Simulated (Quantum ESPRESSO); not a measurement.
CuO:

```xyz
2
Lattice="2.5526 0.0000 0.0000 0.0000 2.5526 0.0000 0.0000 0.0000 2.5526" Properties=species:S:1:pos:R:3 pbc="T T T"
Cu    0.0000    0.0000    0.0000
O     1.2763    1.2763    1.2763
```

Measurements of this composition are mostly on another form, of space group No. 15.

| Quantity | Value |
| --- | --- |
| Program | Quantum ESPRESSO 7.5 |
| Task | single point |
| Functional | PBE |
| Potentials or basis | SSSP 1.3 efficiency PBE |
| Cutoff | 748 eV |
| Density cutoff | 5987 eV |
| k mesh | 10 × 10 × 10 |
| Occupations | fermi-dirac, width 0.05 eV |
| Spin | no spin polarisation |

On this cell: pressure 20.4 GPa; largest force zero by symmetry; band gap on the k mesh none (metal or under the smearing width).

The same run follows on a disturbed copy (atoms moved at random, drawn with an rms of 0.05 Å):

```
Cu O
1.0
     2.55255    0.00000    0.00000
     0.00000    2.55255    0.00000
     0.00000    0.00000    2.55255
Cu O
1 1
Direct
  0.01289 0.00275 0.99633
  0.48376 0.50227 0.50036
```

Problem. What does the disturbed cell give?

Solution. The energy (extrapolated to zero smearing) moves by +3.6 meV/atom; pressure 21.0 GPa; largest force 0.183 eV/Å; band gap on the k mesh none (metal or under the smearing width).

Forces on the atoms (eV/Å):
```
Cu  -0.181 -0.003  0.027
O    0.181  0.003 -0.027
```

Stress tensor (GPa, compression positive):
```
20.85  0.00 -0.04
 0.00 21.06  0.00
-0.04  0.00 21.06
```

Caveats: an odd number of electrons without spin polarisation forces a metal; a magnetic or distorted state may lie lower; the run has no spin polarisation; semilocal functionals often make such compounds metallic where correlation or magnetic order opens a gap, which also shifts bond lengths; so large a pressure means that the cell lies far from this level's equilibrium, or that cutoff or potentials fall short (some runs).

Run times: of two timed runs behind this (PBE single point; inputs of 2 atoms), the shorter took 10 s of wall time and the longer 61 s, on one thread of Arm Neoverse V2. Launch command: `OMP_NUM_THREADS=1 pw.x -in pw.in > pw.out`. The hosts were shared with other jobs, which can slow a run.
